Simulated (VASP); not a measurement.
The system is CaF2.

```
Ca F
1.0
     3.58553    0.00000    0.00000
    -1.79277    3.10516    0.00000
     0.00000    0.00000    4.30609
Ca F
1 2
Direct
  0.00000 0.00000 0.00000
  0.33333 0.66667 0.77661
  0.66667 0.33333 0.22339
```

The cell was built by a generator and needn't be a form met in nature.

```yaml
Program: VASP 6.6.1
Task: single point
Functional: PBE
Potentials_or_basis: VASP PAW PBE potentials, release 64 (Ca_sv, F)
Cutoff: 520 eV
k_mesh: 9 × 9 × 6
Occupations: fermi-dirac, width 0.05 eV
Spin: no spin polarisation
```

On this cell: pressure 1.7 GPa; largest force 0.032 eV/Å; band gap on the k mesh 6.57 eV, direct.

The same run follows on a disturbed copy (atoms moved at random, drawn with an rms of 0.05 Å):

```
CELL_PARAMETERS angstrom
3.58553 0.00000 0.00000
-1.79277 3.10516 0.00000
0.00000 0.00000 4.30609
ATOMIC_POSITIONS crystal
Ca 0.99202 0.99444 0.00092
F 0.33000 0.64943 0.77178
F 0.67113 0.34643 0.22384
```

Task: What changes?

Result: The energy moves by +5.5 meV/atom; pressure 1.5 GPa; largest force 0.327 eV/Å; band gap on the k mesh 6.55 eV, direct.

Forces in eV/Å, atoms in the order of the input:
```
Ca   0.125  0.098 -0.068
F   -0.134  0.229  0.053
F    0.009 -0.327  0.015
```

Stress tensor (GPa, compression positive):
```
 0.98  0.13  0.42
 0.13  2.22 -1.67
 0.42 -1.67  1.28
```

Caveats: an odd mesh through Γ misses points on the zone boundary, where band edges often lie.

Of two timed runs behind this (PBE single point; inputs of 3 atoms), the shorter took 2.1 min of wall time and the longer 3.5 min, on one MPI rank of AMD EPYC 7R43 (Zen 3). Launch command: `mpirun -np 1 vasp_std > vasp.out`. The hosts were shared with other jobs.
